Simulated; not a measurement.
BaHg (CsCl-type structure)

The computed numbers are results of PBE, scalar-relativistic (no spin polarisation) in a plane-wave PAW code at 420 eV, 8×8×8 k-mesh, Gaussian smearing of 0.05 eV; PAW files: the program's generated set soft_2.

```yaml
crystal:
  lattice:
    - [4.20638, 0.00000, 0.00000]
    - [0.00000, 4.20638, 0.00000]
    - [0.00000, 0.00000, 4.20638]
  atoms:
    - { symbol: Ba, position: [0.00000, 0.00000, 0.00000] }
    - { symbol: Hg, position: [0.50000, 0.50000, 0.50000] }
```

This is a trial structure made by placing the elements on a prototype's sites, so it needn't be the stable form.

Cell and atoms are those of this level's equilibrium.

Path: Γ–X–M–Γ–R–X | R–M, with Γ = (0.000, 0.000, 0.000), X = (0.000, 0.500, 0.000), M = (0.500, 0.500, 0.000), R = (0.500, 0.500, 0.500) in reciprocal vectors of the calculation's cell.

Question: Is it a metal or an insulator, and if it has a gap, where are the band edges on this path?

Answer: A metal: bands cross the Fermi level.

Levels between -6 and 6 eV from the Fermi level at the path's named points:
```tsv
point	below E_F (eV)	above E_F (eV)
Γ		0.83 0.83 3.57 3.57 3.57 4.70 4.70 4.70 5.66
X	-4.27 -1.92	0.99 1.58 1.58 4.63 5.35 5.72 5.86
M	-4.41	0.57 0.57 1.19 3.37 3.37 4.58 4.60 5.90 5.96 5.96
R	-3.02 -1.14 -1.14 -1.14	5.38 5.38 5.38
```

These numbers lack spin–orbit coupling.

The PBE single point behind this (2 atoms in its input) needed 9.4 s of wall time on 2 threads of Arm Neoverse V2, with a peak memory of 0.38 GiB. Launch command: `dft run input.yaml --threads 2 --pin off --max-ram 2662MiB --backend cpu --events-out ev --progress --plain --runs-dir out`. The host was shared, and the program was a development build.
